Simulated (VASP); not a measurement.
The system is Zn2CdSeS2.

```
Zn Cd Se S
1.0
     4.32084    0.00000    0.00000
    -2.16042    3.74196    0.00000
     0.00000    0.00000    7.13201
Zn Cd Se S
2 1 1 2
Direct
  0.33333 0.66667 0.33164
  0.66667 0.33333 0.66836
  0.00000 0.00000 0.00000
  0.00000 0.00000 0.50000
  0.33333 0.66667 0.73805
  0.66667 0.33333 0.26195
```

The cell was built by a generator and needn't be a form met in nature.

- Program: VASP 6.6.1
- Task: relaxation of cell and atoms
- Functional: PBE
- Potentials or basis: VASP PAW PBE potentials, release 64 (Zn, Cd, Se, S)
- Cutoff: 520 eV
- k mesh: 4 × 4 × 2
- Occupations: gaussian, width 0.15 eV
- Spin: no spin polarisation

At the start: pressure 3.5 GPa; volume 19.22 Å³/atom.

Task: How do energy, volume and symmetry change on relaxing?

Result: Over 24 steps the energy falls by 571.7 meV/atom and the volume is 19.00 Å³/atom (-1.1 %); space group P-3m1 (No. 164, to 0.05 Å).

Step by step:
| step | energy change (eV) | largest force (eV/Å) | pressure (GPa) | volume (Å³) |
| --- | --- | --- | --- | --- |
| 1 | 0.0000 | 1.6580 | 3.50 | 115.31 |
| 2 | -0.4044 | 1.6141 | -1.16 | 122.44 |
| 3 | -0.7303 | 1.1212 | -7.98 | 138.86 |
| 4 | -0.8615 | 1.0665 | -8.27 | 139.59 |
| 5 | -1.2201 | 0.8424 | -8.49 | 141.67 |
| 6 | -1.7216 | 0.3964 | -9.81 | 145.31 |
| 7 | -1.5898 | 0.7668 | -9.66 | 150.58 |
| 8 | -1.8540 | 0.0169 | -10.50 | 147.17 |
| 9 | -2.4721 | 0.1780 | -8.78 | 138.01 |
| 10 | -3.2004 | 0.6948 | -4.16 | 122.08 |
| 11 | 10.7632 | 2.9769 | 34.15 | 93.41 |
| 12 | -2.8704 | 0.7393 | -1.04 | 118.94 |
| 13 | -3.2621 | 0.8835 | -2.29 | 118.27 |
| 14 | -2.8984 | 1.8251 | 7.93 | 105.44 |
| 15 | -3.2690 | 0.9578 | -1.46 | 116.77 |
| 16 | -3.2686 | 0.9932 | -0.93 | 116.20 |
| 17 | -3.3157 | 0.8544 | -0.81 | 115.57 |
| 18 | -3.4062 | 0.3720 | -0.11 | 113.69 |
| 19 | -3.3235 | 0.6733 | 3.26 | 109.99 |
| 20 | -3.4202 | 0.1435 | 0.65 | 112.69 |
| 21 | -3.4202 | 0.0753 | 1.30 | 112.50 |
| 22 | -3.4203 | 0.1102 | 1.04 | 112.60 |
| 23 | -3.4302 | 0.0632 | -0.60 | 114.08 |
| 24 | -3.4300 | 0.0616 | -0.10 | 114.00 |

Final structure:
```
CELL_PARAMETERS angstrom
3.78019 0.00000 0.00000
-1.89010 3.27374 0.00000
0.00000 0.00000 9.21149
ATOMIC_POSITIONS crystal
Zn 0.33333 0.66667 0.32562
Zn 0.66667 0.33333 0.67438
Cd 0.00000 0.00000 0.00000
Se 0.00000 0.00000 0.50000
S 0.33333 0.66667 0.82042
S 0.66667 0.33333 0.17958
```

Caveat: the k mesh is coarse (spacing up to 0.44 Å⁻¹), so the values aren't converged.

Timing: the PBE cell relaxation behind this (6 atoms in its input) needed 2.3 min of wall time on one MPI rank of Intel Xeon 6975P-C (Granite Rapids). Command: `mpirun -np 1 vasp_std > vasp.out`. The host was shared with other jobs.
